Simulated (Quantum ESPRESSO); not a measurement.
Crystal: CuO.

```
Cu O
1.0
     2.55255    0.00000    0.00000
     0.00000    2.55255    0.00000
     0.00000    0.00000    2.55255
Cu O
1 1
Direct
  0.00000 0.00000 0.00000
  0.50000 0.50000 0.50000
```

Measurements of this composition are mostly on another form, of space group No. 15.

Base run:

| Quantity | Value |
| --- | --- |
| Program | Quantum ESPRESSO 7.5 |
| Functional | PBE |
| Potentials or basis | SSSP 1.3 efficiency PBE |
| Cutoff | 748 eV |
| Density cutoff | 5987 eV |
| k mesh | 10 × 10 × 10 |
| Occupations | fermi-dirac, width 0.05 eV |
| Spin | no spin polarisation |

Its results: band gap on the k mesh none (metal or under the smearing width); pressure 20.4 GPa.

Task: After a change of settings the same cell gave: band gap on the k mesh none (metal or under the smearing width); pressure 9.4 GPa. Which change was it?
A. functional from PBE to PBEsol; hubbard projectors from none to ortho-atomic
B. functional from PBE to PBEsol; hubbard terms from none to Cu d U = 8 eV; hubbard projectors from none to ortho-atomic
C. potentials or basis from SSSP 1.3 efficiency PBE to SG15 PBE 1.2; cutoff from 748 eV to 1197 eV; density cutoff from 5987 eV to 4789 eV; k mesh from 10 × 10 × 10 to 5 × 5 × 5; valence electrons from 17 to 25

Result: A.

Caveats: an odd number of electrons without spin polarisation forces a metal; a magnetic or distorted state may lie lower; the run has no spin polarisation; semilocal functionals often make such compounds metallic where correlation or magnetic order opens a gap, which also shifts bond lengths; so large a pressure means that the cell lies far from this level's equilibrium, or that cutoff or potentials fall short (some runs); the potentials were made for another functional, which shifts forces and pressure (some runs).

Not every run made on this cell is shown here.

Wall time of the runs with 2 atoms in the input: PBE single point (2 runs), 2.9 to 10 s each on 1 to 2 threads or MPI ranks; PBEsol single point, 23 s on one thread; PBEsol+U single point (7 runs), 28 to 34 s each on one thread. They ran on various AMD EPYC and Arm Neoverse processors. Launch command of the longest: `OMP_NUM_THREADS=1 pw.x -in pw.in > pw.out`. Each time covers all that its run computed. The hosts were shared with other jobs.
